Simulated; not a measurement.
Computed with DFT PBE, scalar-relativistic, plane waves, PAW. All cells share a 420 eV cutoff and Γ-centred k meshes spaced at most about 0.3 Å⁻¹ (about 0.25 or finer for metals, 2π included). No spin polarisation.

All energies are static (0 K, no zero-point motion).

Task: Order these relaxed structures of CdSeS3 by energy, lowest first, with the energy over the lowest of them.
A.

```cif
data_structure
_symmetry_space_group_name_H-M 'Pm-3m'
_symmetry_Int_Tables_number 221
_cell_length_a 4.8075
_cell_length_b 4.8075
_cell_length_c 4.8075
_cell_angle_alpha 90.000
_cell_angle_beta 90.000
_cell_angle_gamma 90.000
_cell_volume 111.11
loop_
_atom_site_label
_atom_site_type_symbol
_atom_site_symmetry_multiplicity
_atom_site_Wyckoff_symbol
_atom_site_fract_x
_atom_site_fract_y
_atom_site_fract_z
_atom_site_occupancy
Cd1 Cd 1 a 0.00000 0.00000 0.00000 1
Se1 Se 1 b 0.50000 0.50000 0.50000 1
S1 S 3 c 0.50000 0.50000 0.00000 1
```

B.

```cif
data_structure
_symmetry_space_group_name_H-M 'Pmm2'
_symmetry_Int_Tables_number 25
_cell_length_a 4.6851
_cell_length_b 5.0274
_cell_length_c 5.4196
_cell_angle_alpha 90.000
_cell_angle_beta 90.000
_cell_angle_gamma 90.000
_cell_volume 127.65
loop_
_atom_site_label
_atom_site_type_symbol
_atom_site_symmetry_multiplicity
_atom_site_Wyckoff_symbol
_atom_site_fract_x
_atom_site_fract_y
_atom_site_fract_z
_atom_site_occupancy
Cd1 Cd 1 d 0.50000 0.50000 0.37323 1
Se1 Se 1 a 0.00000 0.00000 0.69681 1
S1 S 1 c 0.50000 0.00000 0.55420 1
S2 S 1 b 0.00000 0.50000 0.15722 1
S3 S 1 b 0.00000 0.50000 0.77854 1
```

C.

```cif
data_structure
_symmetry_space_group_name_H-M 'R32:H'
_symmetry_Int_Tables_number 155
_cell_length_a 6.4941
_cell_length_b 6.4941
_cell_length_c 9.4964
_cell_angle_alpha 90.000
_cell_angle_beta 90.000
_cell_angle_gamma 120.000
_cell_volume 346.84
loop_
_atom_site_label
_atom_site_type_symbol
_atom_site_symmetry_multiplicity
_atom_site_Wyckoff_symbol
_atom_site_fract_x
_atom_site_fract_y
_atom_site_fract_z
_atom_site_occupancy
Cd1 Cd 3 b 0.33333 0.66667 0.16667 1
Se1 Se 3 a 0.00000 0.00000 0.00000 1
S1 S 9 e 0.94207 0.27540 0.16667 1
```

D.

```cif
data_structure
_symmetry_space_group_name_H-M 'Pm-3m'
_symmetry_Int_Tables_number 221
_cell_length_a 4.9316
_cell_length_b 4.9316
_cell_length_c 4.9316
_cell_angle_alpha 90.000
_cell_angle_beta 90.000
_cell_angle_gamma 90.000
_cell_volume 119.94
loop_
_atom_site_label
_atom_site_type_symbol
_atom_site_symmetry_multiplicity
_atom_site_Wyckoff_symbol
_atom_site_fract_x
_atom_site_fract_y
_atom_site_fract_z
_atom_site_occupancy
Cd1 Cd 1 b 0.50000 0.50000 0.50000 1
Se1 Se 1 a 0.00000 0.00000 0.00000 1
S1 S 3 c 0.50000 0.00000 0.50000 1
```

Result: B (0 meV/atom), C (279 meV/atom), A (491 meV/atom), D (978 meV/atom). Forms: B Pmm2; C R32; A cubic perovskite type, Pm-3m; D cubic perovskite type, Pm-3m. Counting S atoms around Cd and Se (those within 1.25 times the shortest such distance or 1.15 times the sum of covalent radii; a plus sign parts nearer from farther groups; the shortest distance is added where it exceeds 1.18 times the sum of covalent radii): B has Cd 4+2, Se 4; C has Cd 3, Se 6; A has Cd 12 from 3.4 Å, Se 6; D has Cd 6, Se 12 from 3.5 Å. B holds S–S pairs (shortest 2.05 Å) (bonds between like non-metal atoms; other contacts aren't counted). All come from invented guesses.

Cells relaxed within their symmetry can be saddle points. Some candidate types were left out of the draw beforehand, so a known form may be missing.
